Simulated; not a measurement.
# Phonon dispersion of BeSe

Theory: DFT PBE, scalar-relativistic, plane waves, PAW. Plane waves to 420 eV; Γ-centred k mesh 8×8×8; fixed occupations. No spin polarisation. Phonons by linear response, acoustic sum rule imposed.

The cell, relaxed at this level:
```yaml
crystal:
  lattice:
    - [0.00000, 2.58895, 2.58895]
    - [2.58895, 0.00000, 2.58895]
    - [2.58895, 2.58895, 0.00000]
  atoms:
    - { symbol: Be, position: [0.25000, 0.25000, 0.25000] }
    - { symbol: Se, position: [0.50000, 0.50000, 0.50000] }
```

The cell has the zinc blende type, in a space group that the Crystallography Open Database lists for this formula; it was reached from a generator's guess.

Force constants from linear response on a 4×4×4 q mesh.

(1) Is the structure dynamically stable on this mesh?

(2) Give the frequencies (cm⁻¹; i marks imaginary ones) at the irreducible q points, in fractions of the reciprocal vectors, the Γ row without the LO field.

Answers

(1) Yes, on this mesh: no mode is imaginary.

(2)
```csv
q,star,frequencies
0.000 0.000 0.000,1,0 0 0 492 492 492
0.000 0.000 0.250,8,77 77 155 480 480 556
0.000 0.000 -0.500,4,101 101 216 476 476 552
0.000 0.250 0.250,6,107 107 157 461 461 575
0.000 0.250 -0.500,24,126 158 200 455 462 547
0.000 0.250 -0.250,12,112 155 185 468 473 527
0.000 -0.500 -0.500,3,141 141 217 442 442 596
0.250 -0.500 -0.250,6,163 174 192 443 478 519
```

The PBE phonon run behind this needed 1.8 min on one thread of AMD EPYC 9R45 (Zen 5), with a peak memory of 0.9 GiB. Command: `dft run input.yaml --threads 1 --pin off --max-ram 2560MiB --backend cpu --events-out ev --progress --plain --runs-dir out`. The host was shared with other jobs. The program was a development build.
